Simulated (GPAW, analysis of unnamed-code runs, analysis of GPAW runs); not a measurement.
# Ti on the Ga site in GaAs: charge-transition level against experiment (GPAW), part 3 of 4

Aim: the charge-transition level of the Ti on the Ga site in GaAs, to be set beside the measurement. Set-up: PBE, plane waves 500 eV, 32-site cell, measured lattice, k: the single point 1/4 1/4 1/4 then 2x2x2 shifted, dielectric constants 10.9 and 12.9 (handbook). The model is a cell of 32 host atoms with 1 Ga taken out and 1 Ti put in. The level is the Fermi energy at which two charge states have equal formation energy, after a correction for the images of the charge. The measured lattice removes the functional's error in the volume.

GPAW 26.7.0; PBE, plane waves 500 eV, 32-site cell, measured lattice, k: the single point 1/4 1/4 1/4 then 2x2x2 shifted, dielectric constants 10.9 and 12.9 (handbook).

So far: Starting point; Relaxation, charge +1; Single point, charge +1.

### 4. Relaxation, charge 0

Level of this step: GPAW plane-wave PAW DFT, PBE; relaxation of all atoms of a defect supercell (GPAW).

File run.py:

```python
import numpy as np
from ase.io import read, write
from ase.parallel import parprint, world
from gpaw import GPAW, PW
from ase.optimize import BFGS

atoms = read('POSCAR')
magmoms = np.zeros(len(atoms))
magmoms[[6]] = 1 / 1
atoms.set_initial_magnetic_moments(magmoms)
calc = GPAW(mode=PW(500),
            xc='PBE',
            kpts=[[0.25, 0.25, 0.25]],
            occupations={'name': 'fermi-dirac', 'width': 0.01, 'fixmagmom': True},
            nbands=77,
            convergence={'density': 1e-05, 'forces': 0.001},
            maxiter=150,
            symmetry='off',
            txt='gpaw.txt')
atoms.calc = calc
opt = BFGS(atoms, trajectory='relax.traj', logfile='-')
done = opt.run(fmax=0.02, steps=80)
parprint('Converged:', done)
energy = atoms.get_potential_energy()
forces = atoms.get_forces()
parprint(f'Energy: {energy:.6f} eV, largest force {np.linalg.norm(forces, axis=1).max():.4f} eV/A')
calc.write('gs.gpw')
write('final.xyz', atoms)
parprint('Moments:', atoms.get_magnetic_moments().round(3))
for s in range(calc.get_number_of_spins()):
    parprint('Levels (eV), spin', s, calc.get_eigenvalues(kpt=0, spin=s)[-16:].round(3))
```

File POSCAR:

```
Ga Ti Ga As
 1.0000000000000000
    -5.6536999999999988    5.6536999999999997   -5.6536999999999997
     5.6536999999999997    5.6536999999999997    5.6536999999999997
     5.6536999999999997   -5.6536999999999988   -5.6536999999999988
 Ga  Ti  Ga  As 
   6   1   9  16
Direct
  0.0042417071391948  0.0058503104285928  0.0020553454589610
  0.0009294426651752  0.2485497822344173  0.7451109788185445
[... 3 atom lines left out ...]
  0.2453099095807915  0.2453893966376886  0.4942837311515055
  0.2530549598598480  0.4982334964778192  0.2536238780748348
[... 1 atom line left out ...]
  0.4943911763751123 -0.0015678512150679  0.4956741394124454
  0.4966049300150641  0.2528502903362029  0.2498603985394261
  0.4960222760012489  0.5004264376864734 -0.0043988909749022
  0.5016473144621316  0.7460648756803551  0.7472046998645333
[... 3 atom lines left out ...]
  0.7534263642817043  0.7495293596544661  0.4972429289790143
[... 2 atom lines left out ...]
  0.0018631223114953  0.5024560562953589  0.2467823955312620
[... 2 atom lines left out ...]
  0.2463662763316629  0.2439380541909024  0.2456502251212729
  0.2537828291650718  0.4979065718075527  0.0021175552456067
[... 4 atom lines left out ...]
  0.5060366240196900  0.7516206895782183  0.5027537744340127
[... 3 atom lines left out ...]
  0.7455343074945687  0.7444467559013138  0.2483853923258054
```

Started as:

```bash
OMP_NUM_THREADS=1 mpirun -n 4 gpaw python run.py > stdout
```

The program printed:

```text
__  _  _
 | _ |_)|_||  |
 |__||  | ||/\| - 26.7.0

Input parameters:
  mode=PW(ecut=500.0),
  convergence={'density': 1e-05, 'forces': 0.001},
  kpts=KPoints(kpts=array([[0.25, 0.25, 0.25]])),
  maxiter=150,
  nbands=77,
  occupations=Occupations(name='fermi-dirac', width=0.01, fixmagmom=True),
  symmetry=Symmetry(point_group=False, time_reversal=False),
  xc=XC(name='PBE')

Diagonalizing LCAO Hamiltonian
Converting LCAO to pw mode

                                 As
                              Ga

                                    Ga
                          As
                       Ga      As
                            ATi
                   As            As
                Ga  Ga        Ga  Ga
                        As             As
                      Ga            Ga
            As            As  As
                  As       Ga
               Ga            GaAGa
                       As
                    Ga
                        As  As
                          Ga

Atoms  # Å, Bohr magnetons
|    | symbol |         x |         y |         z |    initial magnetic moments |
|----|--------|-----------|-----------|-----------|-----------------------------|
|  0 |     Ga |  0.020715 |  0.045437 | -0.002526 | ( 0.0000,  0.0000,  0.0000) |
|  1 |     Ga |  5.612605 | -2.802153 | -2.812663 | ( 0.0000,  0.0000,  0.0000) |
|  2 |     Ga |  5.680254 | -0.040479 | -0.012504 | ( 0.0000,  0.0000,  0.0000) |
|  3 |     Ga |  5.685795 |  2.828675 |  2.865146 | ( 0.0000,  0.0000,  0.0000) |
|  4 |     Ga |  2.870905 | -2.845349 | -5.668430 | ( 0.0000,  0.0000,  0.0000) |
|  5 |     Ga |  2.794981 | -0.020265 | -2.794083 | ( 0.0000,  0.0000,  0.0000) |
|  6 |     Ti |  2.820079 |  2.813646 | -0.047747 | ( 0.0000,  0.0000,  1.0000) |
|  7 |     Ga |  2.841503 |  5.676112 |  2.869076 | ( 0.0000,  0.0000,  0.0000) |
|  8 |     Ga | -0.001611 | -0.016118 | -5.606396 | ( 0.0000,  0.0000,  0.0000) |
|  9 |     Ga |  0.034520 |  2.824559 | -2.790751 | ( 0.0000,  0.0000,  0.0000) |
| 10 |     Ga |  0.000030 |  5.658492 |  0.049770 | ( 0.0000,  0.0000,  0.0000) |
| 11 |     Ga |  5.606335 |  2.829719 | -2.842608 | ( 0.0000,  0.0000,  0.0000) |
| 12 |     Ga | -2.778828 |  2.812961 | -5.652712 | ( 0.0000,  0.0000,  0.0000) |
| 13 |     Ga | -2.815134 |  5.625668 | -2.787139 | ( 0.0000,  0.0000,  0.0000) |
| 14 |     Ga |  2.855627 |  2.823751 | -5.694471 | ( 0.0000,  0.0000,  0.0000) |
| 15 |     Ga |  2.789230 |  5.685998 | -2.833295 | ( 0.0000,  0.0000,  0.0000) |
| 16 |     As |  4.268373 | -4.214329 | -4.272482 | ( 0.0000,  0.0000,  0.0000) |
| 17 |     As |  4.238148 | -1.401460 | -1.364924 | ( 0.0000,  0.0000,  0.0000) |
| 18 |     As |  4.225436 |  1.456036 |  1.434969 | ( 0.0000,  0.0000,  0.0000) |
| 19 |     As |  4.245049 |  4.210300 |  4.280008 | ( 0.0000,  0.0000,  0.0000) |
| 20 |     As |  1.392306 | -1.413382 | -4.285596 | ( 0.0000,  0.0000,  0.0000) |
| 21 |     As |  1.375104 |  1.383201 | -1.402561 | ( 0.0000,  0.0000,  0.0000) |
| 22 |     As |  1.392174 |  4.237854 |  1.368230 | ( 0.0000,  0.0000,  0.0000) |
| 23 |     As |  7.110394 |  1.405460 | -1.437181 | ( 0.0000,  0.0000,  0.0000) |
| 24 |     As | -1.395465 |  1.451225 | -4.212915 | ( 0.0000,  0.0000,  0.0000) |
| 25 |     As | -1.455768 |  4.221082 | -1.395021 | ( 0.0000,  0.0000,  0.0000) |
| 26 |     As |  4.242536 |  1.369547 | -4.216408 | ( 0.0000,  0.0000,  0.0000) |
| 27 |     As |  4.230878 |  4.267998 | -1.453960 | ( 0.0000,  0.0000,  0.0000) |
| 28 |     As | -4.230529 |  4.222467 | -4.194582 | ( 0.0000,  0.0000,  0.0000) |
| 29 |     As |  1.391918 |  1.458554 | -7.068062 | ( 0.0000,  0.0000,  0.0000) |
| 30 |     As |  1.424531 |  4.250513 | -4.287939 | ( 0.0000,  0.0000,  0.0000) |
| 31 |     As |  1.398148 |  7.019609 | -1.410445 | ( 0.0000,  0.0000,  0.0000) |

Unit cell  # Å
| periodic |         x |         y |         z |  lengths |     angles |
|----------|-----------|-----------|-----------|----------|------------|
|      yes | -5.653700 |  5.653700 | -5.653700 | 9.792496 | 109.471221 |
|      yes |  5.653700 |  5.653700 |  5.653700 | 9.792496 | 109.471221 |
|      yes |  5.653700 | -5.653700 | -5.653700 | 9.792496 | 109.471221 |

Number of symmetries: 1
Symmetry operations  # r_c * U_cc + t_c -> r_c
|   | kind |            matrix            |
|---|------|------------------------------|
| 0 |  E   |  1, 0, 0,  0, 1, 0,  0, 0, 1 |

BZ-sampling:
  Number of BZ points: 1
  Number of IBZ points: 1

K-points  # in reciprocal-cell coordinates
|   |                                coordinates |     weight |
|---|--------------------------------------------|------------|
| 0 | (  0.25000000,   0.25000000,   0.25000000) | 1.00000000 |

Plane wave coefficients: 18408
Cutoff: 500.0 eV

Spin-components: 2 (collinear spins)
Bands:           77
Projectors:      161
Spin-degeneracy: 1
Datatype:        complex128

Density:
  Valence electrons: 137.0
  Components: 2
  Grid points: [54 54 54]
  Charge: 0.0  # |e|

Potential:
  Grid points: [54 54 54]

species:
  Ga:
    name:    Gallium
    Z:       31.0
    valence: 3
    core:    28
    charge:  0.0  # [|e|]
    compensation charges:
      type: gauss
      rc: 0.37  # [Å]
      lmax: 2
    cutoffs:
      filter: 2.06  # [Å]
      core: 4.17  # [Å]
    projectors
    | kind |    occ | energy [eV] | rcut [Å] |
    |------|--------|-------------|----------|
    |   4s |  2.000 |      -8.945 |    1.164 |
    |   4p |  1.000 |      -2.580 |    1.164 |
    |    s |        |      18.266 |    1.164 |
    |    p |        |      24.631 |    1.164 |
    |    d |        |       0.000 |    1.164 |

    Using partial waves for Ga as LCAO basis

  Ti:
    name:    Titanium
    Z:       22.0
    valence: 12
    core:    10
    charge:  0.0  # [|e|]
    compensation charges:
      type: gauss
      rc: 0.38  # [Å]
      lmax: 2
    cutoffs:
      filter: 2.23  # [Å]
      core: 1.02  # [Å]
    projectors
    | kind |    occ | energy [eV] | rcut [Å] |
    |------|--------|-------------|----------|
    |   3s |  2.000 |     -62.623 |    1.270 |
    |   4s |  2.000 |      -4.466 |    1.270 |
    |   3p |  6.000 |     -38.862 |    1.058 |
    |   4p |  0.000 |      -1.466 |    1.058 |
    |   3d |  2.000 |      -4.258 |    1.058 |
    |    d |        |      22.953 |    1.058 |

    Using partial waves for Ti as LCAO basis

  As:
    name:    Arsenic
    Z:       33.0
    valence: 5
    core:    28
    charge:  0.0  # [|e|]
    compensation charges:
      type: gauss
      rc: 0.33  # [Å]
      lmax: 2
    cutoffs:
      filter: 1.87  # [Å]
[...]
|---------|-|-------------|-------|-------|------|---------|
|iter:   1| | -132.772055c| -5.64 |       |      |  +1.0000|
|iter:   2| | -132.772051c| -6.93 | -3.72 |      |  +1.0000|
|iter:   3| | -132.772037c| -6.67 | -3.78 |      |  +1.0000|
|iter:   4| | -132.772035c| -6.89 | -4.15 |      |  +1.0000|
|iter:   5| | -132.772035c| -6.97 | -4.46 |      |  +1.0000|
|iter:   6| | -132.772035c| -7.45c| -4.62 |      |  +1.0000|
|iter:   7| | -132.772035c| -7.80c| -4.92 |      |  +1.0000|
|iter:   8| | -132.772035c| -7.65c| -5.17c|-1.89 |  +1.0000|
|iter:   9| | -132.772035c| -7.86c| -5.42c|-3.49c|  +1.0000|

Converged in 9 steps
Energy contributions relative to reference atoms: (reference = -1800541.664818)

Energy contributions:
  Kinetic:         440.186162
  Coulomb:        -386.615170
  Zero:              0.190814
  External:          0.000000
  Xc:             -186.533726
  Entropy:          -0.000230
  Spinorbit:         0.000000
  ----------------------------
  Free energy:    -132.772151
  Extrapolated:   -132.772035

dipole moment: (0.220243, -0.100264, -187.521654)  # |e|*Ang

Total magnetic moment: (0.000000, 0.000000, 1.000001)

Local magnetic moments
|        x |        y |         z |
|----------|----------|-----------|
[...]
Fermi levels: 5.625, 4.697
Eigenvalues  # (at kpt = [0.250, 0.250, 0.250])
| band index |      eig [eV] | occ [0-1] |      eig [eV] | occ [0-1] |
|------------|---------------|-----------|---------------|-----------|
[...]
|        ... |               |           |               |           |
[...]
Gap: 0.129 eV
Transition (v -> c):
  (s=0, k=0, n=68, [0.25, 0.25, 0.25]) -> (s=0, k=0, n=69, [0.25, 0.25, 0.25])
No difference between direct/indirect transitions

Forces  # eV/Ang
|        x |        y |        z |
|----------|----------|----------|
[...]
As
                              Ga

                                    Ga
                          As
                       Ga       As
                            ATi
                   As            As
                Ga  Ga         Ga Ga
                        As             As
                      Ga            Ga
            As            As  As
                           Ga
               GaAs          Ga AGa
                       As
                    Ga
                        As  As
                          Ga

Atoms  # Å, Bohr magnetons
|    | symbol |         x |         y |         z |    initial magnetic moments |
|----|--------|-----------|-----------|-----------|-----------------------------|
[...]
|  6 |     Ti |  2.830562 |  2.825002 |  0.004653 | ( 0.0000,  0.0000,  0.6021) |
[...]
|  8 |     Ga |  0.005560 |  0.001587 | -5.650818 | ( 0.0000,  0.0000, -0.0008) |
|  9 |     Ga | -0.008953 |  2.819228 | -2.836916 | ( 0.0000,  0.0000,  0.0076) |
| 10 |     Ga |  0.000025 |  5.657670 |  0.010676 | ( 0.0000,  0.0000, -0.0008) |
| 11 |     Ga |  5.664114 |  2.835832 | -2.838331 | ( 0.0000,  0.0000,  0.0077) |
| 12 |     Ga | -2.823199 |  2.822918 | -5.645003 | ( 0.0000,  0.0000,  0.0022) |
| 13 |     Ga | -2.819225 |  5.638098 | -2.806601 | ( 0.0000,  0.0000,  0.0077) |
| 14 |     Ga |  2.827309 |  2.824955 | -5.647216 | ( 0.0000,  0.0000, -0.0014) |
| 15 |     Ga |  2.837215 |  5.671871 | -2.840776 | ( 0.0000,  0.0000,  0.0078) |
[...]
| 24 |     As | -1.421326 |  1.406776 | -4.241767 | ( 0.0000,  0.0000,  0.0003) |
| 25 |     As | -1.405399 |  4.230542 | -1.399175 | ( 0.0000,  0.0000,  0.0002) |
| 26 |     As |  4.237790 |  1.411167 | -4.236299 | ( 0.0000,  0.0000,  0.0002) |
| 27 |     As |  4.244764 |  4.249029 | -1.430370 | ( 0.0000,  0.0000, -0.0110) |
| 28 |     As | -4.228099 |  4.241551 | -4.246264 | ( 0.0000,  0.0000,  0.0003) |
| 29 |     As |  1.414699 |  1.414775 | -7.059483 | ( 0.0000,  0.0000,  0.0002) |
| 30 |     As |  1.416128 |  4.241307 | -4.238811 | ( 0.0000,  0.0000,  0.0002) |
| 31 |     As |  1.428685 |  7.062930 | -1.396273 | ( 0.0000,  0.0000,  0.0003) |

Unit cell  # Å
| periodic |         x |         y |         z |  lengths |     angles |
|----------|-----------|-----------|-----------|----------|------------|
|      yes | -5.653700 |  5.653700 | -5.653700 | 9.792496 | 109.471221 |
|      yes |  5.653700 |  5.653700 |  5.653700 | 9.792496 | 109.471221 |
|      yes |  5.653700 | -5.653700 | -5.653700 | 9.792496 | 109.471221 |

convergence criteria:
- Maximum integral of absolute [dens]ity change: 1e-05 electrons / valence electron
- Maximum change in the atomic [forces] across last 2 cycles: 0.001 eV/Ang OR
Maximum error relative to the maximum force is below inf
- Maximum [total energy] change in last 3 cyles: 0.0005 eV / valence electron
- Maximum integral of absolute [eigenst]ate change: 4e-08 eV^2 / valence electron
maximum number of iterations: 150

SCF iterations
|iter     | |      energy | eigst |  dens |force |  magmom |
|---------|-|-------------|-------|-------|------|---------|
|iter:   1| | -132.772171c| -5.51 |       |      |  +1.0000|
|iter:   2| | -132.772165c| -6.80 | -3.69 |      |  +1.0000|
|iter:   3| | -132.772148c| -6.54 | -3.75 |      |  +1.0000|
|iter:   4| | -132.772147c| -6.79 | -4.15 |      |  +1.0000|
|iter:   5| | -132.772147c| -6.88 | -4.41 |      |  +1.0000|
|iter:   6| | -132.772147c| -7.60c| -4.57 |      |  +1.0000|
|iter:   7| | -132.772147c| -7.91c| -4.88 |      |  +1.0000|
|iter:   8| | -132.772147c| -7.94c| -5.18c|-1.94 |  +1.0000|
|iter:   9| | -132.772147c| -8.22c| -5.49c|-3.71c|  +1.0000|

Converged in 9 steps
Energy contributions relative to reference atoms: (reference = -1800541.664818)

Energy contributions:
  Kinetic:         440.190028
  Coulomb:        -386.618072
  Zero:              0.190826
  External:          0.000000
  Xc:             -186.534815
  Entropy:          -0.000229
  Spinorbit:         0.000000
  ----------------------------
  Free energy:    -132.772262
  Extrapolated:   -132.772147

dipole moment: (0.208782, -0.085765, -187.516241)  # |e|*Ang

Total magnetic moment: (0.000000, 0.000000, 1.000001)

Local magnetic moments
|        x |        y |         z |
|----------|----------|-----------|
[...]
Fermi levels: 5.625, 4.697
Eigenvalues  # (at kpt = [0.250, 0.250, 0.250])
| band index |      eig [eV] | occ [0-1] |      eig [eV] | occ [0-1] |
|------------|---------------|-----------|---------------|-----------|
[...]
|        ... |               |           |               |           |
[...]
|         69 |         5.690 |     0.002 |         6.438 |     0.000 |
|         70 |         6.469 |     0.000 |         6.499 |     0.000 |
|         71 |         6.471 |     0.000 |         6.524 |     0.000 |
|         72 |         6.484 |     0.000 |         6.525 |     0.000 |
|         73 |         6.627 |     0.000 |         6.746 |     0.000 |
|         74 |         6.628 |     0.000 |         6.782 |     0.000 |
|         75 |         6.728 |     0.000 |         6.784 |     0.000 |
|         76 |         6.736 |     0.000 |         6.818 |     0.000 |

Gap: 0.130 eV
Transition (v -> c):
  (s=0, k=0, n=68, [0.25, 0.25, 0.25]) -> (s=0, k=0, n=69, [0.25, 0.25, 0.25])
No difference between direct/indirect transitions

Forces  # eV/Ang
|        x |        y |        z |
|----------|----------|----------|
[...]
| -0.00625 |  0.00780 | -0.00547 |  # As  24
| -0.00445 | -0.00325 |  0.00270 |  # As  25
|  0.00483 |  0.00200 | -0.01288 |  # As  26
|  0.00080 | -0.00248 |  0.00270 |  # As  27
|  0.00539 | -0.00068 |  0.00307 |  # As  28
| -0.00586 | -0.01067 |  0.00708 |  # As  29
| -0.00154 | -0.00694 | -0.00877 |  # As  30
| -0.00777 |  0.00448 |  0.00486 |  # As  31

# Writing to gs.gpw (mode='')
```

Step by step:

```
step  energy less that of the first step (eV)
   0                                   0.0000
   1                                  -0.1865
   2                                  -0.4051
   3                                  -0.4100
   4                                  -0.4214
   5                                  -0.4245
   6                                  -0.4271
   7                                  -0.4293
   8                                  -0.4315
   9                                  -0.4326
  10                                  -0.4335
  11                                  -0.4345
  12                                  -0.4356
  13                                  -0.4364
  14                                  -0.4367
  15                                  -0.4368
  16                                  -0.4369
  17                                  -0.4370
```

The atoms that moved most (Å):

```
atom      dx      dy      dz  length
As23   0.019   0.007   0.070   0.073
As24  -0.049   0.017   0.038   0.064
Ga10  -0.043  -0.005  -0.046   0.064
As25  -0.026  -0.044  -0.029   0.059
Ga12   0.058   0.006   0.004   0.058
As29   0.002   0.019  -0.052   0.055
Ga15  -0.028   0.001   0.047   0.055
As19   0.023  -0.050   0.006   0.055
```

The relaxed structure:

```xyz
32
Lattice="-5.6537 5.6537 -5.6537 5.6537 5.6537 5.6537 5.6537 -5.6537 -5.6537" Properties=species:S:1:pos:R:3 pbc="T T T"
Ga   -0.0026   -0.0015    0.0061
Ga    5.6409   -2.8155   -2.8048
Ga    5.6543   -0.0060    0.0071
Ga    5.6685    2.8179    2.8505
Ga    2.8287   -2.8274   -5.6581
Ga    2.8124   -0.0170   -2.8408
Ti    2.8306    2.8250    0.0047
Ga    2.8195    5.6650    2.8504
Ga    0.0056    0.0016   -5.6508
Ga   -0.0090    2.8192   -2.8369
Ga    0.0000    5.6577    0.0107
Ga    5.6641    2.8358   -2.8383
Ga   -2.8232    2.8229   -5.6450
Ga   -2.8192    5.6381   -2.8066
Ga    2.8273    2.8250   -5.6472
Ga    2.8372    5.6719   -2.8408
As    4.2453   -4.2217   -4.2484
As    4.2231   -1.4105   -1.3978
As    4.2481    1.4064    1.4411
As    4.2407    4.2387    4.2529
As    1.4096   -1.4315   -4.2510
As    1.4086    1.4060   -1.4277
As    1.4115    4.2445    1.4386
As    7.0609    1.4226   -1.3996
As   -1.4213    1.4068   -4.2418
As   -1.4054    4.2305   -1.3992
As    4.2378    1.4112   -4.2363
As    4.2448    4.2490   -1.4304
As   -4.2281    4.2416   -4.2463
As    1.4147    1.4148   -7.0595
As    1.4161    4.2413   -4.2388
As    1.4287    7.0629   -1.3963
```

Neighbours of Ti7 at the end:

```
atom  distance (Å)
As23         2.467
As19         2.467
As28         2.467
As22         2.467
 Ga3         3.999
 Ga9         4.002
 Ga1         4.002
Ga11         4.004
Ga12         4.014
Ga10         4.017
Ga14         4.019
 Ga4         4.019
 Ga8         4.020
 Ga6         4.022
 Ga2         4.022
Ga16         4.025
```

Numbers from this step:

| Quantity | Value |
| --- | --- |
| total moment | 1.000 μB |

From the first step to the last the energy fell by 0.437 eV, and the largest move was 0.07 Å (As23). Judged within 0.08 Å, the space group went from P1 to I-43m.

(Part 3 of 4 ends here.)

[Logs are printed without paths, hosts, clocks, repeated set-up lines and the standing remarks that a program may print on its own settings, such as how far it seeks lower states.]

[Hosts, paths, dates, database ids (printed as entryN), source tags and the programs' standing remarks are cut or masked in the printed files.]

[For some hosts the program warned that the k-mesh of the response run may be too coarse for force constants and the static dielectric constant; such warnings are not shown here.]
